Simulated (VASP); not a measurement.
## TiAs under changes of volume

One of the cells (16.027 Å³/atom); the others are scaled copies at fixed shape and fractional positions:

```
Ti As
1.0
     1.83897   -2.44425    0.00000
     1.83897    2.44425    0.00000
     0.00000    0.00000    3.56569
Ti As
1 1
Cartesian
  0.0000 0.0000 0.0000
  1.8390 0.0000 1.7828
```

The cell was built by a generator and needn't be a form met in nature.

* Program: VASP 6.6.1
* Functional: PBE
* Potentials or basis: VASP PAW PBE potentials, release 64 (Ti_sv, As)
* Cutoff: 520 eV
* k mesh: 9 × 9 × 8
* Occupations: fermi-dirac, width 0.05 eV
* Spin: no spin polarisation

| volume (Å³/atom) | energy over the lowest point (meV/atom) | pressure (GPa) |
| --- | --- | --- |
| 14.770 | 85.46 | 17.2 |
| 15.085 | ? | ? |
| 15.399 | 32.72 | 9.9 |
| 16.027 | 5.84 | 4.0 |
| 16.342 | 0.53 | 1.5 |
| 16.656 | 0.00 | -0.9 |

Task: What does the run at 15.085 Å³/atom give?

Result: Energy over the lowest point 55.50 meV/atom; pressure 13.4 GPa.

Worked out: A Birch-Murnaghan fit of order 3 (a polynomial in V^(-2/3)) to the other rows has its minimum at 16.53 Å³/atom with B0 = V·E''(V) = 120 GPa and B' = 4.2 at fixed shape and positions, which overstates the stiffness. It gives 55.48 meV/atom at 15.085 Å³/atom, against the run's 55.50, and -dE/dV = 13.4 GPa, against 13.4.

Energies are extrapolated to zero smearing.

Cost: 6 timed runs behind this (PBE equation of state; inputs of 2 atoms) took 24 to 31 s of wall time each (median 29 s), on one MPI rank of Intel Xeon Platinum 8488C (Sapphire Rapids). Launch command: `mpirun -np 1 vasp_std > vasp.out`. The hosts were shared with other jobs.
